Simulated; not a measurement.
Computed with DFT PBE, scalar-relativistic, plane waves, PAW. Plane waves to 420 eV, a 6×6×6 mesh through Γ for the 7-atom cell and 0.02 eV Gaussian smearing; no spin polarisation.

Energies over the elements count from the elements' standard structures at the same level (O₂ as a molecule), with no fitted energy shifts.

Question: Give a relaxed trial structure of a monoclinic semiconductor made of O and Sb, with a gap near 1.1 eV, a formation energy near −1.09 eV/atom and a density near 4.98 g/cm³, in a cell of 7 atoms.

Answer: Sb2O5, space group C2 (No. 5). Sb has 5 O at 1.93–2.01 Å; O on a site of symmetry 1 is surrounded by 2 Sb at 1.93–1.99 Å; O on a second site of symmetry 1 has 2 Sb at 1.93–2.01 Å; O on a site of symmetry 2 is surrounded by 2 Sb at 1.94 Å.

```cif
data_structure
_symmetry_space_group_name_H-M 'C2'
_symmetry_Int_Tables_number 5
_cell_length_a 9.4936
_cell_length_b 4.8940
_cell_length_c 4.9507
_cell_angle_alpha 90.000
_cell_angle_beta 110.343
_cell_angle_gamma 90.000
_cell_volume 215.67
loop_
_atom_site_label
_atom_site_type_symbol
_atom_site_symmetry_multiplicity
_atom_site_Wyckoff_symbol
_atom_site_fract_x
_atom_site_fract_y
_atom_site_fract_z
_atom_site_occupancy
Sb1 Sb 4 c 0.30052 0.00661 0.79420 1
O1 O 4 c 0.18694 0.28402 0.53299 1
O2 O 4 c 0.34421 0.28167 0.11567 1
O3 O 2 a 0.00000 0.36233 0.00000 1
```

The volume per atom is 15.41 Å³ and the density is 4.98 g/cm³. The energy over the elements is −1.088 eV/atom. The gap on the 6×6×6 mesh of the 7-atom cell is 1.10 eV.

It was reached by relaxing an invented guess, and it needn't be the stable form of this composition. Other answers may fit too; this one was computed.

Spin–orbit coupling, which can matter for Sb, is left out. Kohn–Sham gaps at this level usually fall short of measured ones. The missing spin–orbit coupling can work the other way here. This cell was reached by moving the atoms of another relaxed cell at random and relaxing again, last within the group found; it had no such test of its own.

Wall time of the runs with 7 atoms in the input, where recorded: PBE single point, 10 s; PBE cell relaxation (2 runs), 90 s to 2.4 min each. They ran on one thread of Arm Neoverse V1. Launch command: `dft run input.yaml --threads 1 --pin off --max-ram 2560MiB --backend cpu --events-out ev --progress --plain --runs-dir out`. Each time covers all that its run computed. The hosts were shared, and the program was a development build.
